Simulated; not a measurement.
Method: DFT PBE, scalar-relativistic, plane waves, PAW, and for the lanthanide a 4f-in-core norm-conserving potential. All cells share a 690 eV cutoff and Γ-centred k meshes spaced at most about 0.3 Å⁻¹ (about 0.25 or finer for metals, 2π included). No spin polarisation.

These are static total energies at zero pressure.

Question: Which of these relaxed structures of TbO is the lowest in energy?
A.

```
CELL_PARAMETERS angstrom
2.97728 0.00000 0.00000
0.00000 2.97728 0.00000
0.00000 0.00000 2.97728
ATOMIC_POSITIONS crystal
Tb 0.50000 0.50000 0.50000
O 0.00000 0.00000 0.00000
```

B.

```
CELL_PARAMETERS angstrom
0.00000 2.42193 2.42193
2.42193 0.00000 2.42193
2.42193 2.42193 0.00000
ATOMIC_POSITIONS crystal
Tb 0.00000 0.00000 0.00000
O 0.50000 0.50000 0.50000
```

C.

```
CELL_PARAMETERS angstrom
1.63556 -6.64764 0.00000
1.63556 6.64764 0.00000
0.00000 0.00000 3.25840
ATOMIC_POSITIONS crystal
Tb 0.14258 0.85742 0.25000
Tb 0.85742 0.14258 0.75000
O 0.31899 0.68101 0.25000
O 0.68101 0.31899 0.75000
```

D.

```
CELL_PARAMETERS angstrom
3.28619 0.00000 0.00000
-1.64310 2.84593 0.00000
0.00000 0.00000 3.12438
ATOMIC_POSITIONS crystal
Tb 0.66667 0.33333 0.00000
O 0.00000 0.00000 0.50000
```

Answer: B. The next of these, C, lies 29 meV/atom higher. Forms: B rock salt type, Fm-3m; C Cmcm; D tungsten carbide type, P-6m2; A caesium chloride type, Pm-3m. Counting O atoms around Tb (those within 1.25 times the shortest such distance or 1.15 times the sum of covalent radii, 1.27 where that leaves under three): B has Tb 6; C has Tb 5; D has Tb 6; A has Tb 8. All come from invented guesses.

For metals, differences of a few meV/atom aren't resolved. In Fm-3m, P-6m2, Pm-3m an odd number of valence electrons (the lanthanide is held trivalent, its 4f shell in the core) allows no gap without spin; another valence of the lanthanide, a larger cell or a magnetic state could open one. Cells relaxed within their symmetry can be saddle points. Some candidate types were left out of the draw beforehand, so a known form may be missing.

The lanthanide is trivalent by construction, without f bands, f moments or other valences.
